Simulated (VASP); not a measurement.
# GaP: convergence, elastic tensor from stress against strain

GaP, F-43m (no. 216), 2 atoms in the cell. R2SCAN, elastic tensor from stress against strain; PAW potentials Ga_d, P (PBE set). VASP 6.6.1.

Wanted: bulk modulus within 1.5 %; shear modulus within 3 %; lowest eigenvalue of the elastic tensor within 5 %.

Geometry: relaxed with this functional.

The series start from Plane-wave cutoff (eV): 430; k mesh: 8x8x8; Strain step: 0.005; SCF threshold (eV): 1e-7; Ions under strain: relaxed at each strain. Each series keeps the choices made before it, and each single choice may use up half of a tolerance. Times cover all steps of a run.

## Plane-wave cutoff (eV)

| Plane-wave cutoff (eV) | Bulk modulus (GPa) | Shear modulus (GPa) | Lowest eigenvalue of the elastic tensor (GPa) |
|---|---|---|---|
| 280 | 86.58 | 59.04 | 75.18 |
| 330 | 88.81 | 59.43 | 75.78 |
| 370 | 88.69 | 59.41 | 75.75 |
| 430 | 88.04 | 58.59 | 72.77 |
| 510 (reference) | 88.27 | 58.38 | 72.31 |

Chosen: 430, the loosest value from which every tighter one stays within half of the tolerance.

## k mesh

| k mesh | Bulk modulus (GPa) | Shear modulus (GPa) | Lowest eigenvalue of the elastic tensor (GPa) |
|---|---|---|---|
| 4x4x4 | 90.14 | 58.36 | 72.47 |
| 6x6x6 | 88.52 | 58.62 | 72.8 |
| 8x8x8 | 88.04 | 58.59 | 72.77 |
| 10x10x10 | 87.88 | 58.58 | 72.8 |
| 12x12x12 (reference) | 87.97 | 58.58 | 72.78 |

Chosen: 6x6x6.

## Strain step

| Strain step | Bulk modulus (GPa) | Shear modulus (GPa) | Lowest eigenvalue of the elastic tensor (GPa) |
|---|---|---|---|
| 0.005 | 88.52 | 58.62 | 72.8 |
| 0.0025 | 88.35 | 58.44 | 72.44 |
| 0.01 | 87.44 | 58.49 | 72.84 |
| 0.02 | 87.42 | 58.08 | 72.96 |
| 0.04 | 87.72 | 57.74 | 73.29 |

Chosen: 0.005.

## SCF threshold (eV)

| SCF threshold (eV) | Bulk modulus (GPa) | Shear modulus (GPa) | Lowest eigenvalue of the elastic tensor (GPa) |
|---|---|---|---|
| 1e-6 | 88.63 | 58.39 | 72.33 |
| 1e-7 | 88.52 | 58.62 | 72.8 |
| 1e-8 (reference) | 88.39 | 58.58 | 72.72 |

Chosen: 1e-6.

## Ions under strain

| Ions under strain | Bulk modulus (GPa) | Shear modulus (GPa) | Lowest eigenvalue of the elastic tensor (GPa) |
|---|---|---|---|
| relaxed at each strain | 88.63 | 58.39 | 72.33 |
| clamped | 88.63 | 68.11 | 84.83 |

Chosen: relaxed at each strain.

## All choices together

| Input | Bulk modulus (GPa) | Shear modulus (GPa) | Lowest eigenvalue of the elastic tensor (GPa) |
|---|---|---|---|
| program defaults, k mesh 4x4x4 (naive) | 90.82 | 56.54 | 73.4 |
| chosen settings | 88.63 | 58.39 | 72.33 |
| reference settings throughout | 88.2 | 58.61 | 72.82 |

The tolerance is met.

## The input

INCAR:
```
PREC = Accurate ; ENCUT = 430
EDIFF = 1E-6 ; ISMEAR = 0
SIGMA = 0.02 ; LREAL = False
LASPH = True ; ALGO = Normal
NELM = 120 ; LWAVE = False
LCHARG = False ; METAGGA = R2SCAN
LMIXTAU = True ; ISIF = 2
KPAR = 4 ; IBRION = 2
NSW = 30 ; EDIFFG = -0.002
```

KPOINTS:
```
Automatic mesh
0
Gamma
  6 6 6
  0 0 0
```

POSCAR.step1:
```
GaP
 1.0000000000000000
     0.0000000000000000    2.7250494561160425    2.7250494561160425
     2.7114242088354623    0.0000000000000000    2.7250494561160425
     2.7114242088354623    2.7250494561160425    0.0000000000000000
 Ga  P
   1   1
Direct
  0.0000000000000000  0.0000000000000000  0.0000000000000000
  0.7500000000000000  0.7500000000000000  0.7500000000000000
```

POSCAR.step2:
```
GaP
 1.0000000000000000
     0.0000000000000000    2.7250494561160425    2.7250494561160425
     2.7386747033966223    0.0000000000000000    2.7250494561160425
     2.7386747033966223    2.7250494561160425    0.0000000000000000
 Ga  P
   1   1
Direct
  0.0000000000000000  0.0000000000000000 -0.0000000000000000
  0.7500000000000000  0.7500000000000000  0.7500000000000000
```

POSCAR.step3:
```
GaP
 1.0000000000000000
     0.0000000000000000    2.7182368324757524    2.7182368324757524
     2.7250494561160425   -0.0068126236402901    2.7250494561160425
     2.7250494561160425    2.7250494561160425   -0.0068126236402901
 Ga  P
   1   1
Direct
  0.0000000000000000  0.0000000000000000  0.0000000000000000
  0.7500000000000001  0.7500000000000001  0.7499999999999998
```

POSCAR.step4:
```
GaP
 1.0000000000000000
     0.0000000000000000    2.7318620797563327    2.7318620797563327
     2.7250494561160425    0.0068126236402901    2.7250494561160425
     2.7250494561160425    2.7250494561160425    0.0068126236402901
 Ga  P
   1   1
Direct
  0.0000000000000000  0.0000000000000000 -0.0000000000000000
  0.7499999999999998  0.7499999999999998  0.7500000000000001
```

Commands (each step's output is kept before the next begins):
```
cat potpaw_PBE.64/Ga_d/POTCAR potpaw_PBE.64/P/POTCAR > POTCAR
cp POSCAR.step1 POSCAR
mpirun -np 4 vasp_std > vasp.out
rm WAVECAR CHG
cp POSCAR.step2 POSCAR
mpirun -np 4 vasp_std > vasp.out
rm WAVECAR CHG
cp POSCAR.step3 POSCAR
mpirun -np 4 vasp_std > vasp.out
rm WAVECAR CHG
cp POSCAR.step4 POSCAR
mpirun -np 4 vasp_std > vasp.out
```

Limits: the cell was relaxed beforehand at a higher cutoff and on a dense mesh; whether these settings would do for relaxing it wasn't tried.

The chosen input took VASP 6.6.1 180 s on 4 cores (Intel Xeon Platinum 8175M @ 2.50GHz (Skylake/Cascade Lake)), a shared host.

## An input that fails: stress not computed (ISIF 0)

It runs to its end, but its output holds no elastic tensor.

Changes against the starting input:
```
(all steps)
- ISIF = 2
+ ISIF = 0
```
